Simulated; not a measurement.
Structure optimisation: rubidium, omega (AlB2-type)

All numbers below come from DFT, PBEsol, plane waves (420 eV) with PAW, scalar-relativistic. The PAW files were generated under PBE, with cores re-solved for the functional.

k-point mesh 5×5×7, Fermi-Dirac smearing 0.1 eV, no spin polarisation. Cell and atoms relax.

Starting structure:

```yaml
crystal:
  lattice:
    - [7.8956864786, 0.0, 0.0]
    - [-3.9478432393, 6.8378650708, 0.0]
    - [0.0, 0.0, 4.8400558114]
  atoms:
    - { symbol: Rb, position: [0.0, 0.0, 0.0] }
    - { symbol: Rb, position: [0.3333333333, 0.6666666667, 0.5] }
    - { symbol: Rb, position: [0.6666666667, 0.3333333333, 0.5] }
hamiltonian:
  xc: pbesol
  pseudopotentials:
    kind: paw
    paw:
      Rb: "pseudopotentials/Rb.paw"
basis:
  ecutwfc: 420
  fft_grid_basis: typed
kpoints:
  mp_grid: { grid: [5, 5, 7], shift: [0, 0, 0] }
magnetization:
  spin_polarized: false
scf:
  occupations: { method: fermi_dirac, width: 0.1 }
relax:
  max_steps: 60
  f_tol: 0.01
  cell: {}
output:
  write_density: true
  write_potential: true
  elf: true
  volumetric_format: npy
```

**Question.** What cell does the relaxation end in?

**Answer.** P6/mmm with a = 7.967 Å, c = 4.747 Å (c/a = 0.596); 86.98 Å³ per atom against 87.10 at the start (-0.1 %).

**Question.** How much energy does the relaxation gain?

**Answer.** 0.7 meV per atom.

Path of the relaxation (the plane waves are chosen anew near the end, which can shift the energy a little):

```
step  E − E(final) (meV/atom)  V (Å³/atom)  P (GPa)  max force (eV/Å)
   0                     0.74       87.104     0.00             0.000
   1                     0.60       87.096     0.00             0.000
   2                     0.00       86.981     0.00             0.000
   3                     0.00       86.981     0.00             0.000
```

The PBEsol relaxation behind this (3 atoms in its input) took 10 s on 2 threads of Intel Xeon Platinum 8259CL (Skylake/Cascade Lake). The host was shared with other jobs. The program was a development build.
